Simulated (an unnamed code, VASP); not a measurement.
# Co (0001) in two plane-wave programs

Aim: how closely do two programs agree when they are given the same cell, functional and k mesh? The cell is taken from a series of runs on this material, whose earlier steps may have relaxed, scaled, displaced or heated it; both programs get it as it stands.

Calculated with the unnamed code; plane waves, with VASP 6.6.1 beside it; PBE.

**1. The starting structure**

The cell holds 5 atoms: 5 Co. Its edges and angles: a = 2.510 Å, b = 2.510 Å, c = 26.142 Å, α = 90.0°, β = 90.0°, γ = 60.0°. Vacuum lies along c.

Coordinates:

```cif
data_structure
_symmetry_space_group_name_H-M 'P 1'
_symmetry_Int_Tables_number 1
_cell_length_a 2.5100
_cell_length_b 2.5100
_cell_length_c 26.1424
_cell_angle_alpha 90.000
_cell_angle_beta 90.000
_cell_angle_gamma 60.000
_cell_volume 142.63
loop_
_atom_site_label
_atom_site_type_symbol
_atom_site_fract_x
_atom_site_fract_y
_atom_site_fract_z
_atom_site_occupancy
Co1 Co 0.00000 0.00000 0.34427 1
Co2 Co 0.66667 0.66667 0.42213 1
Co3 Co 0.00000 0.00000 0.50000 1
Co4 Co 0.66667 0.66667 0.57787 1
Co5 Co 0.00000 0.00000 0.65573 1
```

**2. The unnamed code: single point, PBE, pair 1**

The unnamed code runs on its default PAW (the set named soft_2) files.

With cell and atoms fixed, the geometry can't cause a difference; cores, projectors, grids and the points listed under the comparison can.

File input.yaml:

```yaml
crystal:
  lattice:
    - [2.51, 0.0, 0.0]
    - [1.255, 2.1737237635, 0.0]
    - [0.0, 0.0, 26.14244]
  atoms:
    - { symbol: Co, position: [0.0, 0.0, 0.3442677883], spin: 1.7 }
    - { symbol: Co, position: [0.6666666667, 0.6666666667, 0.4221338942], spin: 1.7 }
    - { symbol: Co, position: [0.0, 0.0, 0.5], spin: 1.7 }
    - { symbol: Co, position: [0.6666666667, 0.6666666667, 0.5778661058], spin: 1.7 }
    - { symbol: Co, position: [0.0, 0.0, 0.6557322117], spin: 1.7 }
magnetization:
  spin_polarized: true
kpoints:
  mp_grid: { grid: [19, 19, 1] }
hamiltonian:
  xc: pbe
scf:
  occupations: { method: fermi_dirac, width: 0.1 }
  convergence: { dr2_threshold: 1.0e-09 }
efield:
  axis: 3
  dipole_correction: true
  ramp_position: 0.97
  ramp_width: 0.06
output:
  write_potential: true
  write_density: true
  volumetric_format: npy
```

Started as:

```
> dft run input.yaml --threads 4 --pin off --max-ram 6144MiB --backend cpu --events-out ev --progress --plain --runs-dir out
```

Numbers of over 12 decimals in the logs are rounded to 6 here.

The program printed:

```text
Engine: dft, x86_64-unknown-linux-gnu
Pseudopotentials: kind: paw
Pseudopotential: Co, paw, valence charge 17, recommended cutoff 420 eV (normal), Co.paw
Functional definition: PBE
  parameter kappa = 0.804
  parameter beta = 0.066725
  exchange = pbe_x(kappa = kappa, mu = beta*pi^2/3)
  correlation = pbe_c(beta = beta)
Crystal: 5 atoms, lattice volume = 142.634 Å³
Basis set: ecut = 420 eV, 2781 PW (Γ)
Bands: 57, of which v1, the nominal top of the filled ones, is band 43 counted from 1 (42 counted from 0)
Symmetry: 6 space group operations
k-points: 40 of 361 (time reversal used)
Non-local potential: Co, projectors of the file, l = 0: 3, l = 1: 2, l = 2: 3, l = 3: 1
PAW form: soft (Blöchl's): semilocal exchange-correlation on the pseudo side does not see the compensation charge
PAW one-centre angular grid: Co, 590 points (default); XC on 64 Gauss nodes
Initial density: superposition of atomic densities (neutral atoms: chi_scale 0, normalization atom)
Starting moments: Σ|m| = 8.5 μB on 5 of 5 sites
Initial wavefunctions: pseudopotential atomic-orbital guess
Functional: x = pbe(κ = 0.804, μ = 0.219515), c = pbe(β = 0.066725)
SCF iter   1: F=—  HF=-25627.325162 eV  |F-HF|=—  |Δ(HF+E_count)|=         —  Δρ=6.42e-2 (↑1.67e-2 ↓6.42e-2)  dr2=7.79e0  dr2_m=1.70e0  M=8.983 μB ∫|m|=9.284 μB  β_m=1.00  ethr=3.10e-3  p=0.000 e·Å  D=1.14e-13 V/Å  ΔV_dip=-0.00 eV  dr2_dipole=1.25e-6  V_vac-E_F(+/−)=7.46/7.46 eV  ⟨swp⟩=11.1  Hψ=23525  notcnv=0  defer=82
Mixer restart at iter 1: flushing history
efield: sawtooth ramp at fractional position 0.9700 (set: `efield.ramp_position`, or a place that a band, a saddle search or an elastic batch's reference lends), width 0.0600; the density the first Hamiltonian is built on has a dipole p = 0.000 e·Å; the dipole correction subtracts the counter field D = 1.14e-13 V/Å, which shifts the + side's vacuum level by -0.00 eV against the − side's; the planar-averaged density in the ramp window peaks in size at 3.1e-6 e/Å³
preconditioner: auto → LDOS  [metal: Δε(μ)=0.008 eV  Ē_g=7.459 eV  σ=0.100 eV  W_gap=0.02  n_scr=20 (ndim 8)  ℏωp=20.9 eV  f_vac=0.557  D(μ)=5.60/eV (n_scr^D=22)]
spin=Collinear: LDOS preconditioning applied to the charge; magnetization (m = ρ↑ − ρ↓) channel mixes plain (no charge-response kernel on spin).
SCF iter   2: F=—  HF=-25626.241917 eV  |F-HF|=—  |Δ(HF+E_count)|=    1.08e0  Δρ=1.43e-2 (↑1.43e-2 ↓7.57e-3)  dr2=5.85e-1  dr2_m=1.07e-1  M=8.890 μB ∫|m|=9.584 μB  β_m=0.33  ethr=3.10e-3  p=0.000 e·Å  D=2.54e-5 V/Å  ΔV_dip=-0.00 eV  dr2_dipole=2.21e-7  V_vac-E_F(+/−)=6.50/6.50 eV  ⟨swp⟩=2.7  Hψ=8083  notcnv=0  defer=190
density mixer auto → msr1: a metal under ldos (density of states about μ 2.90 of a free-electron gas's, 20 screened modes)
SCF iter   3: F=—  HF=-25627.746529 eV  |F-HF|=—  |Δ(HF+E_count)|=    1.50e0  Δρ=6.65e-3 (↑6.65e-3 ↓6.29e-3)  dr2=1.20e-1  dr2_m=4.06e-2  M=8.773 μB ∫|m|=9.551 μB  β_m=0.49  ethr=6.89e-4  p=0.000 e·Å  D=2.32e-5 V/Å  ΔV_dip=-0.00 eV  dr2_dipole=5.05e-9  V_vac-E_F(+/−)=5.96/5.96 eV  ⟨swp⟩=2.7  Hψ=7620  notcnv=0  defer=192
SCF iter   4: F=—  HF=-25629.012115 eV  |F-HF|=—  |Δ(HF+E_count)|=    1.27e0  Δρ=7.22e-3 (↑5.08e-3 ↓7.22e-3)  dr2=1.11e-1  dr2_m=2.07e-2  M=8.632 μB ∫|m|=9.461 μB  β_m=0.52  ethr=1.42e-4  p=0.000 e·Å  D=7.53e-6 V/Å  ΔV_dip=-0.00 eV  dr2_dipole=1.20e-7  V_vac-E_F(+/−)=5.36/5.36 eV  ⟨swp⟩=3.1  Hψ=9458  notcnv=0  defer=188
SCF iter   5: F=—  HF=-25629.269028 eV  |F-HF|=—  |Δ(HF+E_count)|=   2.57e-1  Δρ=2.12e-3 (↑1.94e-3 ↓2.12e-3)  dr2=1.89e-2  dr2_m=6.64e-4  M=8.557 μB ∫|m|=9.370 μB  β_m=0.74  ethr=1.31e-4  p=0.000 e·Å  D=5.14e-6 V/Å  ΔV_dip=-0.00 eV  dr2_dipole=2.31e-9  V_vac-E_F(+/−)=5.19/5.19 eV  ⟨swp⟩=2.2  Hψ=8536  notcnv=0  defer=204
SCF iter   6: F=—  HF=-25629.319722 eV  |F-HF|=—  |Δ(HF+E_count)|=   5.07e-2  Δρ=1.79e-3 (↑1.79e-3 ↓1.35e-3)  dr2=9.64e-3  dr2_m=4.43e-4  M=8.518 μB ∫|m|=9.348 μB  β_m=0.74  ethr=2.22e-5  p=-0.000 e·Å  D=-5.96e-6 V/Å  ΔV_dip=0.00 eV  dr2_dipole=1.38e-7  V_vac-E_F(+/−)=5.09/5.09 eV  ⟨swp⟩=3.0  Hψ=10320  notcnv=0  defer=202
SCF iter   7: F=—  HF=-25629.325719 eV  |F-HF|=—  |Δ(HF+E_count)|=   6.00e-3  Δρ=7.90e-4 (↑4.54e-4 ↓7.90e-4)  dr2=1.38e-3  dr2_m=6.55e-5  M=8.493 μB ∫|m|=9.333 μB  β_m=0.67  ethr=1.13e-5  p=0.000 e·Å  D=6.42e-7 V/Å  ΔV_dip=-0.00 eV  dr2_dipole=6.19e-8  V_vac-E_F(+/−)=5.01/5.01 eV  ⟨swp⟩=2.0  Hψ=8551  notcnv=0  defer=204
SCF iter   8: F=—  HF=-25629.325523 eV  |F-HF|=—  |Δ(HF+E_count)|=   1.96e-4  Δρ=2.38e-4 (↑2.37e-4 ↓2.38e-4)  dr2=1.60e-4  dr2_m=1.72e-5  M=8.487 μB ∫|m|=9.332 μB  β_m=0.73  ethr=1.62e-6  p=-0.000 e·Å  D=-3.27e-6 V/Å  ΔV_dip=0.00 eV  dr2_dipole=9.36e-11  V_vac-E_F(+/−)=4.98/4.98 eV  ⟨swp⟩=2.6  Hψ=8708  notcnv=0  defer=207
SCF iter   9: F=—  HF=-25629.325678 eV  |F-HF|=—  |Δ(HF+E_count)|=   1.55e-4  Δρ=1.42e-4 (↑5.17e-5 ↓1.42e-4)  dr2=2.55e-5  dr2_m=6.08e-6  M=8.489 μB ∫|m|=9.333 μB  β_m=0.77  ethr=1.88e-7  p=0.000 e·Å  D=5.58e-7 V/Å  ΔV_dip=-0.00 eV  dr2_dipole=1.19e-10  V_vac-E_F(+/−)=4.98/4.98 eV  ⟨swp⟩=2.9  Hψ=8366  notcnv=0  defer=206
SCF iter  10: F=—  HF=-25629.325688 eV  |F-HF|=—  |Δ(HF+E_count)|=   9.37e-6  Δρ=5.48e-5 (↑3.02e-5 ↓5.48e-5)  dr2=1.12e-5  dr2_m=4.29e-7  M=8.489 μB ∫|m|=9.334 μB  β_m=0.69  ethr=3.00e-8  p=-0.000 e·Å  D=-2.54e-6 V/Å  ΔV_dip=0.00 eV  dr2_dipole=3.53e-8  V_vac-E_F(+/−)=4.98/4.98 eV  ⟨swp⟩=2.1  Hψ=6265  notcnv=0  defer=206
SCF iter  11: F=—  HF=-25629.325688 eV  |F-HF|=—  |Δ(HF+E_count)|=   6.21e-7  Δρ=1.76e-5 (↑1.76e-5 ↓1.26e-5)  dr2=7.91e-7  dr2_m=2.31e-8  M=8.489 μB ∫|m|=9.334 μB  β_m=0.59  ethr=1.32e-8  p=0.000 e·Å  D=1.72e-6 V/Å  ΔV_dip=-0.00 eV  dr2_dipole=2.10e-8  V_vac-E_F(+/−)=4.98/4.98 eV  ⟨swp⟩=2.1  Hψ=6619  notcnv=0  defer=206
SCF iter  12: F=—  HF=-25629.325688 eV  |F-HF|=—  |Δ(HF+E_count)|=   5.71e-8  Δρ=1.00e-5 (↑4.21e-6 ↓1.00e-5)  dr2=1.77e-7  dr2_m=2.79e-8  M=8.489 μB ∫|m|=9.334 μB  β_m=0.58  ethr=9.31e-10  p=-0.000 e·Å  D=-1.19e-6 V/Å  ΔV_dip=0.00 eV  dr2_dipole=1.03e-8  V_vac-E_F(+/−)=4.98/4.98 eV  ⟨swp⟩=3.1  Hψ=8444  notcnv=0  defer=206
SCF iter  13: F=—  HF=-25629.325688 eV  |F-HF|=—  |Δ(HF+E_count)|=   8.26e-8  Δρ=6.69e-6 (↑3.34e-6 ↓6.69e-6)  dr2=9.10e-8  dr2_m=7.63e-9  M=8.489 μB ∫|m|=9.335 μB  β_m=0.48  ethr=2.08e-10  p=0.000 e·Å  D=7.47e-7 V/Å  ΔV_dip=-0.00 eV  dr2_dipole=4.00e-9  V_vac-E_F(+/−)=4.98/4.98 eV  ⟨swp⟩=2.2  Hψ=6342  notcnv=0  defer=206
SCF iter  14: F=—  HF=-25629.325688 eV  |F-HF|=—  |Δ(HF+E_count)|=   2.03e-8  Δρ=1.35e-6 (↑1.35e-6 ↓1.03e-6)  dr2=2.49e-9  dr2_m=1.08e-9  M=8.489 μB ∫|m|=9.335 μB  β_m=0.56  ethr=1.07e-10  p=0.000 e·Å  D=6.72e-8 V/Å  ΔV_dip=-0.00 eV  dr2_dipole=5.38e-12  V_vac-E_F(+/−)=4.98/4.98 eV  ⟨swp⟩=2.3  Hψ=7331  notcnv=0  defer=206
SCF iter  15: F=—  HF=-25629.325688 eV  |F-HF|=—  |Δ(HF+E_count)|=   8.27e-9  Δρ=8.71e-7 (↑7.61e-7 ↓8.71e-7)  dr2=1.55e-9  dr2_m=2.70e-10  M=8.489 μB ∫|m|=9.335 μB  β_m=0.78  ethr=2.93e-12  p=-0.000 e·Å  D=-1.53e-8 V/Å  ΔV_dip=0.00 eV  dr2_dipole=7.69e-12  V_vac-E_F(+/−)=4.98/4.98 eV  ⟨swp⟩=2.4  Hψ=7970  notcnv=0  defer=206
SCF iter  16: F=—  HF=-25629.325688 eV  |F-HF|=—  |Δ(HF+E_count)|=   4.34e-9  Δρ=3.49e-7 (↑2.69e-7 ↓3.49e-7)  dr2=3.72e-10  dr2_m=2.32e-11  M=8.489 μB ∫|m|=9.335 μB  β_m=0.68  ethr=1.83e-12  p=0.000 e·Å  D=2.80e-8 V/Å  ΔV_dip=-0.00 eV  dr2_dipole=1.23e-12  V_vac-E_F(+/−)=4.98/4.98 eV  ⟨swp⟩=2.4  Hψ=7154  notcnv=0  defer=206
SCF iter  17: F=-25629.325688 eV  HF=-25629.325688 eV  |F-HF|=2.40e-10  |Δ(HF+E_count)|=  2.18e-10  Δρ=2.18e-7 (↑1.28e-7 ↓2.18e-7)  dr2=1.33e-10  dr2_m=6.97e-12  M=8.489 μB ∫|m|=9.335 μB  ethr=1.00e-12  p=0.000 e·Å  D=1.32e-9 V/Å  ΔV_dip=-0.00 eV  dr2_dipole=2.85e-12  V_vac-E_F(+/−)=4.98/4.98 eV  ⟨swp⟩=11.2  Hψ=18711  notcnv=0
SCF 1 converged in 17 iterations: F = -25629.325688 eV  dr2 = 1.33e-10
  greatest PAW one-centre occupation: 1.002 electrons in one spin orbital (limit 2), on the Co atom at site 4 (counted from 0), in its partial waves of l = 1
WARN: The output density's exchange-correlation potential varies sharply where the density is thin. Do not read a vacuum level from v_tot or v_xc, or from such a field of the output density. On a cell that repeats whose density bears no net charge and no dipole along the vacuum's axis use v_es (v_loc + v_h of the components); under efield.dipole_correction with no amplitude use v_es + v_field, which holds any externa [...]
SCF converged after 17 iterations
Magnetization: 8.4891 μB (46.7445 up, 38.2555 down)
Absolute magnetization: 9.3370 μB (∫|ρ↑−ρ↓|, with the PAW one-centre terms)
Spin contamination: 0.1772 ħ² per cell (⟨S²⟩ above its minimum at these occupations)
Per-site moments (μB) at R_I (Å): [(1.820561, 1.030734), (1.751189, 1.030734), (1.705779, 1.030734), (1.751189, 1.030734), (1.820560, 1.030734)]
Free energy (F): -25629.325688 eV
Harris-Foulkes:  -25629.325688 eV  (|F-HF|=2.40e-10)
Internal energy: -25629.145413 eV  (E = F + TS)
E sigma→0 (E₀):  -25629.235551 eV
Entropy (-TS):   -0.180275 eV (-36.055 meV/atom)
Fermi energy:    4.131768 eV
Dipole field:    D = -0.000003 V/Å  (p = -0.000002 e·Å, saw-weighted, corrected)
Work function:   Φ+ = 4.9788 eV   Φ− = 4.9788 eV
Levels:          The Fermi level and band energies are counted from a zero that moves with the ramp; work functions are not
--- Per-component energies (eV) ---
  E_band       = -2452.037267
  E_kinetic    = 2260.429925
  E_local      = -212797.766195  (includes V_loc(G=0)·N_el)
  E_nonlocal   = 2275.728899
  E_hartree    = 104638.370818
  E_xc         = -790.545192
  E_vxc        = -1019.754423  (∫ρ·V_xc dr)
  E_paw        = -7578.618702  (= ΣΔE_a)
  E_vpaw       = -2447.418032  (= ΣTr[D̂ρ^β])
  E_aug_tail   = 0.000412  (compensation charges beyond the density's cutoff)
  E_efield     = 0.000000  (sawtooth field / dipole correction)
  E_vefield    = 0.000000  (∫n·V_field dr)
  E_ewald      = 86363.254621
  E_smearing   = -0.180275  (= −TS)
  E_closure    = -0.000000  (closes the sum)
  Σ components = -25629.325688   (vs F -25629.325688, Δ=0.00e0)
--- Band table (eV; the first three rows and the last of 80) ---
  k-point 0 ↑: bands = [... 39 lower, 2.2849, 2.2849, 2.5821, 2.5821, 2.9151, 2.9151, 3.0888, 3.0888, ... 10 higher]
  k-point 1 ↑: bands = [... 39 lower, 2.2629, 2.2674, 2.5486, 2.5709, 2.8347, 2.8733, 2.9092, 3.0909, ... 10 higher]
  k-point 2 ↑: bands = [... 39 lower, 2.1610, 2.2323, 2.3586, 2.5447, 2.5700, 2.8076, 2.8936, 3.0959, ... 10 higher]
  k-point 39 ↓: bands = [... 39 lower, 4.8685, 4.9044, 4.9732, 5.0488, 5.1508, 5.1631, 8.9823, 9.5255, ... 10 higher]
```

The job ended after 94 s (4 threads of AMD EPYC 7R43 (Zen 3), shared host).

In the SCF lines HF is the Harris–Foulkes energy and dr2 the Hartree energy of the density residual, in eV; the loop may stop once dr2 is under the threshold and the program's other checks hold. Hψ counts applications of the Hamiltonian.

(Part 1 of 3 ends here.)

[Lines on the potential files, build, host, timing and source positions are cut from VASP's logs without a mark.]

[Logs are printed without paths, hosts, clocks, repeated set-up lines and the standing remarks that a program may print on its own settings, such as how far it seeks lower states.]

[Hosts, paths, dates, database ids (printed as entryN), source tags and the programs' standing remarks are cut or masked in the printed files.]

[VASP runs that did not converge can be left out without a line of their own.]
